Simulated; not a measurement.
Relaxing an invented Cd₃SO₂ structure

Level of theory: DFT PBE, scalar-relativistic, plane waves, PAW. Cutoff 420 eV, Gaussian smearing, Γ-centred meshes. Cell and atoms relax first on a coarse mesh, the cell is then made exact in the group found at 0.06 to 0.08 Å, and last on a converged mesh; the steps can't lower the symmetry of their start. No spin polarisation.

This trial cell of Cd₃SO₂ was written down by chemical analogy (Imm2, No. 44). Its size is a guess.

Space group Imm2 (No. 44). a = 3.780 Å, b = 11.350 Å, c = 5.350 Å, α = 90.00°, β = 90.00°, γ = 90.00°
| atom | site | symmetry | x | y | z |
| --- | --- | --- | --- | --- | --- |
| Cd | 4d | m.. | 0.0000 | 0.1667 | 0.2500 |
| Cd | 2b | mm2 | 0.5000 | 0.0000 | 0.7500 |
| S | 2a | mm2 | 0.0000 | 0.0000 | 0.0000 |
| O | 4d | m.. | 0.5000 | 0.1667 | 0.5000 |

Formation energies are uncorrected and refer to the elements' standard structures at the same level (O₂ as a molecule).

Problem. Which structure results?

Solution. The symmetry stays Imm2 (No. 44). The volume per atom grows by 1.7 %, from 19.1 to 19.4 Å³. The shortest distance goes from 2.32 Å (Cd–O and Cd–S) to 2.22 Å (Cd–O). Conventional cell: a = 3.814 Å, b = 11.489 Å, c = 5.326 Å. Around Cd on a site of symmetry m lie 3 O at 2.22–2.25 Å and 1 S at 2.56 Å; Cd on a site of symmetry mm2 has 2 O at 2.22 Å and 2 S at 2.54 Å; S is surrounded by 4 Cd at 2.54–2.56 Å; O has 4 Cd at 2.22–2.25 Å.

```
CELL_PARAMETERS angstrom
-1.90687 5.74465 2.66318
1.90687 -5.74465 2.66318
1.90687 5.74465 -2.66318
ATOMIC_POSITIONS crystal
Cd 0.46070 0.27700 0.18370
Cd 0.09330 0.27700 0.81630
Cd 0.69151 0.19151 0.50000
S 0.00578 0.00578 0.00000
O 0.67113 0.99935 0.67178
O 0.32758 0.99935 0.32822
```

Problem. Give its energy and gap.

Solution. The formation energy is −0.86 eV/atom and the gap on the 10×10×10 mesh of the 6-atom cell is 0 eV (the bands meet within 0.015 eV).

The last run used Gaussian smearing of 0.10 eV. The zero gap may come from the functional, which often closes small gaps. The reference form of S is held partly by dispersion forces, which this level lacks. Symmetry constrained the relaxation, so the result can be a saddle point. Another cell of the same search, in Cmc2_1, lies 22 meV/atom lower, so this cell isn't the stable form at this level.

Wall time of the runs, where recorded: PBE single point (2 runs, 6 atoms), 58 to 61 s each; PBE cell relaxation (3 runs, 6 to 12 atoms), 35 s to 7.3 min each. They ran on one thread of Intel Xeon Platinum 8375C (Ice Lake). Launch command: `dft run input.yaml --threads 1 --pin off --max-ram 2560MiB --backend cpu --events-out ev --progress --plain --runs-dir out`. Each time covers all that its run computed. The hosts were shared, so the times are rough. The program was a development build.
